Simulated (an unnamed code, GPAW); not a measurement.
# A C7 chain between two Cu chains: relaxation, then transmission at several levels

How well does a C7 chain between two Cu chains conduct once its atoms have relaxed, and how much do cheaper levels lose?

Method: unnamed-code plane waves; relaxation of the junction with the lead ends held; PAW set soft_1, in the first sound run; inputs show where later runs differ, in GPAW 26.7.0 and the unnamed code.

Most raw output is cut from this account.

### 1. Starting point

The cell holds 19 atoms: 12 Cu and 7 C. Cell: a = 9.000 Å, b = 9.000 Å, c = 36.473 Å, α = 90.0°, β = 90.0°, γ = 90.0°. Regions: left lead, 6 atoms (6 Cu); channel, 7 atoms (7 C); right lead, 6 atoms (6 Cu). Vacuum lies along a and b. The structure is stacked along c, and the current runs across the ab planes.

### 2. Relaxation

Transmission follows bond lengths closely, so the atoms between the held lead ends are relaxed first, from a slightly shaken start that lets symmetry break.

Input file input.yaml:

```yaml
crystal:
  lattice:
    - [9.0, 0.0, 0.0]
    - [0.0, 9.0, 0.0]
    - [0.0, 0.0, 36.473]
  atoms:
    - { symbol: Cu, position: [0.5, 0.5, 0.031530173] }
    - { symbol: Cu, position: [0.5, 0.5, 0.094590519] }
    - { symbol: Cu, position: [0.5, 0.5, 0.157650865] }
    - { symbol: Cu, position: [0.5, 0.5, 0.220711211] }
    - { symbol: Cu, position: [0.4987665841, 0.5033135956, 0.2841136107] }
    - { symbol: Cu, position: [0.4979394543, 0.5022404693, 0.3456391993] }
    - { symbol: C, position: [0.5019782821, 0.4981272343, 0.3948247633] }
    - { symbol: C, position: [0.5014636355, 0.497442504, 0.4284635501] }
    - { symbol: C, position: [0.5011397589, 0.4978461897, 0.4664144577] }
    - { symbol: C, position: [0.5026731998, 0.4960597825, 0.4976793941] }
    - { symbol: C, position: [0.5010561056, 0.5010401475, 0.534633683] }
    - { symbol: C, position: [0.5040529261, 0.5003233904, 0.5682455378] }
    - { symbol: C, position: [0.498751341, 0.499404022, 0.6044169847] }
    - { symbol: Cu, position: [0.4972259595, 0.49396696, 0.6529266393] }
    - { symbol: Cu, position: [0.5020421318, 0.4957138311, 0.7164933674] }
    - { symbol: Cu, position: [0.5, 0.5, 0.779288789] }
    - { symbol: Cu, position: [0.5, 0.5, 0.842349135] }
    - { symbol: Cu, position: [0.5, 0.5, 0.905409481] }
    - { symbol: Cu, position: [0.5, 0.5, 0.968469827] }
kpoints:
  mp_grid: { grid: [1, 1, 2] }
hamiltonian:
  xc: pbe
  pseudopotentials: { kind: paw, paw: { folder: soft_1 } }
scf:
  occupations: { method: fermi_dirac, width: 0.1 }
relax:
  f_tol: 0.03
  max_steps: 80
  constraints: [{ sites: [0, 1, 2, 3, 15, 16, 17, 18] }]
```

Run with:

```bash
dft run input.yaml --threads 4 --pin off --max-ram 8192MiB --backend cpu --events-out ev --progress --plain --runs-dir out
```

Wall time 2.9 min (4 threads of Arm Neoverse V1, shared host); peak memory 4.2 GiB.

Step by step:

```
step  energy less that of the first step (eV)  largest force component (eV/Å)
   1                                   0.0000                         14.8092
   2                                  -0.9830                          3.5678
   3                                  -1.2004                          0.2752
   4                                  -1.2926                          0.7916
   5                                  -1.3961                          0.8717
   6                                  -1.4723                          0.2183
   7                                  -1.5043                          0.0682
   8                                  -1.5073                          0.0135
   9                                  -1.5079                          0.0199
```

The atoms that moved most (Å):

```
atom      dx      dy      dz  length
Cu15   0.803  -0.278   0.051   0.851
 Cu5   0.086   0.831  -0.063   0.837
Cu14   0.117   0.014   0.115   0.165
 C12  -0.004  -0.019   0.111   0.112
 C10  -0.004   0.033   0.089   0.095
 Cu6   0.030   0.060  -0.053   0.085
 C13   0.018  -0.003   0.066   0.068
  C9   0.007   0.024  -0.055   0.060
```

Numbers from this step:

| Item | Value |
| --- | --- |
| free energy | -81227.2208 eV |
| smearing term TS | 0.5676 eV |
| symmetry operations | 1 |

The relaxation lowered the energy of the cell by 1.51 eV.

### 3. Plane-wave reference (PBE)

Plane waves give the reference curve, free of the bias of atom-centred orbitals.

This step: unnamed-code plane waves; Landauer transmission by layers, zero bias; PAW set soft_1 (unnamed code).

Input file input.yaml:

```yaml
crystal:
  lattice:
    - [9.0, 0.0, 0.0]
    - [0.0, 9.0, 0.0]
    - [0.0, 0.0, 36.473]
  atoms:
    - { symbol: Cu, position: [0.5, 0.5, 0.031530173] }
    - { symbol: Cu, position: [0.5, 0.5, 0.094590519] }
    - { symbol: Cu, position: [0.5, 0.5, 0.157650865] }
    - { symbol: Cu, position: [0.5, 0.5, 0.220711211] }
    - { symbol: Cu, position: [0.5082701158, 0.5956012435, 0.28238537] }
    - { symbol: Cu, position: [0.5012397843, 0.5089176943, 0.3441841317] }
    - { symbol: C, position: [0.5008345798, 0.49855772, 0.394047322] }
    - { symbol: C, position: [0.5015814943, 0.5016897186, 0.4289791911] }
    - { symbol: C, position: [0.5019397854, 0.5005080365, 0.4649055146] }
    - { symbol: C, position: [0.502247377, 0.4996985399, 0.5001294203] }
    - { symbol: C, position: [0.5030011904, 0.4987830974, 0.535357267] }
    - { symbol: C, position: [0.5036170969, 0.4982089755, 0.5712800185] }
    - { symbol: C, position: [0.5007399376, 0.4991233164, 0.6062155063] }
    - { symbol: Cu, position: [0.5102238032, 0.4954969426, 0.6560795593] }
    - { symbol: Cu, position: [0.5912446957, 0.4648726503, 0.7178887223] }
    - { symbol: Cu, position: [0.5, 0.5, 0.779288789] }
    - { symbol: Cu, position: [0.5, 0.5, 0.842349135] }
    - { symbol: Cu, position: [0.5, 0.5, 0.905409481] }
    - { symbol: Cu, position: [0.5, 0.5, 0.968469827] }
kpoints:
  mp_grid: { grid: [1, 1, 2] }
hamiltonian:
  xc: pbe
  pseudopotentials: { kind: paw, paw: { folder: soft_1 } }
scf:
  occupations: { method: fermi_dirac, width: 0.1 }
output:
  transmission:
    leads: [[0, 1]]
    e_range: [-2, 2]
    de: 0.025
    kmesh: [1, 1]
    reduced_basis: true
  write_potential: true
  write_density: true
  volumetric_format: npy
```

The job ended after 2.1 min (4 threads; peak memory 4.3 GiB).

This step gave:

* free energy: -81227.2207 eV
* lead level: 0 eV from the Fermi level
* transmission at the Fermi level (one spin): 0.002909
* open channels of the lead at the Fermi level (one spin): 1
* step of the potential along the lead: 38.5 meV
* offset of the lead: 0 Å
* filling of the lead less its bulk value, in size: 141.5 meV
* conductance: 0.004563 G₀

One spin. Transmission, zone mean against energy, zero at the Fermi level:

```
energy (eV)  transmission, zone mean
     -2.000                   0.0835
     -1.900                   0.0877
     -1.800                   0.0742
     -1.750                     1.40
     -1.700                  0.00475
     -1.625                    0.489
     -1.600                    0.270
     -1.500                    0.169
     -1.400                    0.129
     -1.300                   0.0261
     -1.200                   0.0394
     -1.100                    0.112
     -1.000                    0.269
     -0.925                    0.419
     -0.900                    0.365
     -0.800                    0.134
     -0.700                   0.0287
     -0.600                   0.0391
     -0.500                  0.00791
     -0.400                  0.00908
     -0.300                   0.0112
     -0.200                  0.00564
     -0.100                  0.00115
      0.000                  0.00291
      0.100                   0.0228
      0.200                   0.0162
      0.300                  0.00210
      0.400                   7.4e-4
      0.500                   3.6e-4
      0.600                   2.1e-4
      0.700                   1.4e-4
      0.800                   1.0e-4
      0.900                   8.0e-5
      1.000                   6.5e-5
      1.100                   5.5e-5
      1.200                   4.8e-5
      1.300                   4.4e-5
      1.400                   4.1e-5
      1.500                   3.8e-5
      1.600                   3.7e-5
      1.700                   3.5e-5
      1.800                   3.3e-5
      1.900                   3.0e-5
      2.000                   2.5e-5
```

One spin. The open channels, zone mean by energy, zero at the Fermi level:

```
energy (eV)  open channels, zone mean
     -2.000                         1
     -1.800                         3
     -1.600                         3
     -1.400                         3
     -1.200                         3
     -1.000                         4
     -0.800                         6
     -0.600                         6
     -0.400                         4
     -0.200                         3
      0.000                         1
      0.200                         1
      0.400                         1
      0.600                         1
      0.800                         1
      1.000                         1
      1.200                         1
      1.400                         1
      1.600                         1
      1.800                         1
      2.000                         1
```

Crystal 0, spin -, k parallel (0, 0); distinct values, listed up to 1.5 1/Å. Table of Im kz of the slowest decaying states by energy, zero at the Fermi level:

```
energy (eV)  decay 1 (Å⁻¹)  decay 2 (Å⁻¹)  decay 3 (Å⁻¹)  decay 4 (Å⁻¹)
     -2.000          0.332          0.332          0.670           1.11
     -1.800          0.593           1.03           1.04           1.30
     -1.600          0.499          0.942          0.944           1.28
     -1.400          0.377          0.821          0.823           1.26
     -1.200          0.178          0.648          0.649           1.25
     -1.000          0.314          0.316           1.23           1.23
     -0.800           1.21           1.21           1.22           1.34
     -0.600           1.19           1.19           1.20           1.32
     -0.400          0.565          0.565           1.17           1.18
     -0.200          0.132          0.777          0.777           1.15
      0.000          0.218          0.219          0.327          0.917
      0.200          0.300          0.301          0.441           1.02
      0.400          0.351          0.352          0.527           1.08
      0.600          0.385          0.385          0.597           1.05
      0.800          0.406          0.406          0.656           1.02
      1.000          0.418          0.418          0.708          0.997
      1.200          0.421          0.421          0.753          0.969
      1.400          0.417          0.417          0.793          0.940
      1.600          0.406          0.406          0.829          0.911
      1.800          0.389          0.389          0.862          0.880
      2.000          0.364          0.364          0.848          0.892
```

Crystal 0, spin -, k parallel (0, 0). Re kz of states that move upwards against energy, zero at the Fermi level:

```
energy (eV)  channel 1 (Å⁻¹)  channel 2 (Å⁻¹)  channel 3 (Å⁻¹)  channel 4 (Å⁻¹)  channel 5 (Å⁻¹)  channel 6 (Å⁻¹)
    -2.0000            0.575                -                -                -                -                -
    -1.7500            -1.16            -1.15            0.630                -                -                -
    -1.5000           -0.908           -0.908            0.687                -                -                -
    -1.2500           -0.744           -0.743            0.747                -                -                -
    -1.0000           -0.602           -0.602            0.286            0.815                -                -
    -0.7500           -0.469           -0.468            0.472            0.712            0.712            0.902
    -0.5000           -0.329           -0.328            0.594             1.03                -                -
    -0.2500           -0.143           -0.143            0.683             1.29                -                -
     0.0000            0.750                -                -                -                -                -
     0.2500            0.803                -                -                -                -                -
     0.5000            0.849                -                -                -                -                -
     0.7500            0.889                -                -                -                -                -
     1.0000            0.927                -                -                -                -                -
     1.2500            0.962                -                -                -                -                -
     1.5000            0.995                -                -                -                -                -
     1.7500             1.03                -                -                -                -                -
     2.0000             1.06                -                -                -                -                -
```

The electrostatic potential energy of an electron (with the applied field's), less the Fermi level, planar mean oscillates, so the rows of the table below give means over windows of 2 Å about each position, cut where the curve ends. Its first 14 maxima inside the range that stand out by 2 % of the span (Å: eV): 2.3: 4.92, 4.7: 4.88, 6.9: 4.89, 9.2: 4.74, 11.4: 4.72, 13.6: 4.82, 15.0: 4.67, 16.3: 4.57, 17.7: 4.52, 18.8: 4.52, 20.1: 4.57, 21.4: 4.67, 22.9: 4.82, 25.1: 4.72. Its first 14 minima: 1.2: 3.46, 3.5: 3.44, 5.7: 3.46, 8.0: 3.35, 10.4: 3.37, 12.5: 3.26, 14.4: 4.08, 15.6: 4.06, 16.9: 3.94, 18.2: 3.95, 19.5: 3.93, 20.9: 4.05, 22.2: 4.08, 23.9: 3.26.

The electrostatic potential energy of an electron (with the applied field's), less the Fermi level, planar mean by z; means over each step:

z (Å), electrostatic potential energy of an electron (with the applied field's), less the Fermi level, planar mean (eV) and a bar from the least value:
```
        0       4.35 ########################
        2       4.32 #######################
        4       4.21 ###############
        6       4.15 ############
        8       4.04 #####
       10       4.04 #####
       12       4.03 ####
       14       4.43 #############################
       16       4.29 ####################
       18       4.25 ##################
       20       4.22 ################
       22       4.44 ##############################
       24       3.97 
       26       4.02 ###
       28       4.06 ######
       30       4.26 ###################
       32       4.32 #######################
       34       4.34 ########################
       36       4.00 ##
```

The valence density, planar mean oscillates, so the rows of the table below give means over windows of 2.33 Å about each position, cut where the curve ends. Its maxima inside the range that stand out by 2 % of the span (Å: e/Å³): 1.2: 0.342, 3.5: 0.334, 5.7: 0.332, 8.0: 0.341, 10.4: 0.333, 12.5: 0.343, 15.3: 0.0412, 23.9: 0.343, 26.1: 0.329, 28.4: 0.341, 30.8: 0.332, 33.0: 0.334, 35.3: 0.342. Its minima: 2.3: 0.0132, 4.7: 0.0130, 6.9: 0.0134, 9.2: 0.0129, 11.5: 0.0136, 13.4: 0.0217, 23.1: 0.0216, 24.9: 0.0137, 27.3: 0.0131, 29.6: 0.0134, 31.8: 0.0130, 34.1: 0.0132.

The valence density, planar mean by z; means over each step:

```
z (Å)  valence density, planar mean (e/Å³)
 1.17                                0.101
 3.50                                0.101
 5.83                                0.101
 8.16                                0.101
10.48                                0.102
12.82                                0.104
15.14                               0.0382
17.48                               0.0381
19.80                               0.0377
22.13                               0.0346
24.46                                0.102
26.80                                0.103
29.12                                0.102
31.45                                0.102
33.79                                0.102
36.12                                0.148
```

The largest of the program's own error estimates on the conductance is 228 %. T at the Fermi level is 0.00291; the potential still steps by 38.5 meV from one lead period to the next, more than the program accepts for a lead, so the cell is too short for a firm reference, and the program's own error estimates apply.

(Continued in part 2 of 3.)

[Logs are printed without paths, hosts, clocks, repeated set-up lines and the standing remarks that a program may print on its own settings, such as how far it seeks lower states.]

[Hosts, paths, dates, database ids (printed as entryN), source tags and the programs' standing remarks are cut or masked in the printed files.]
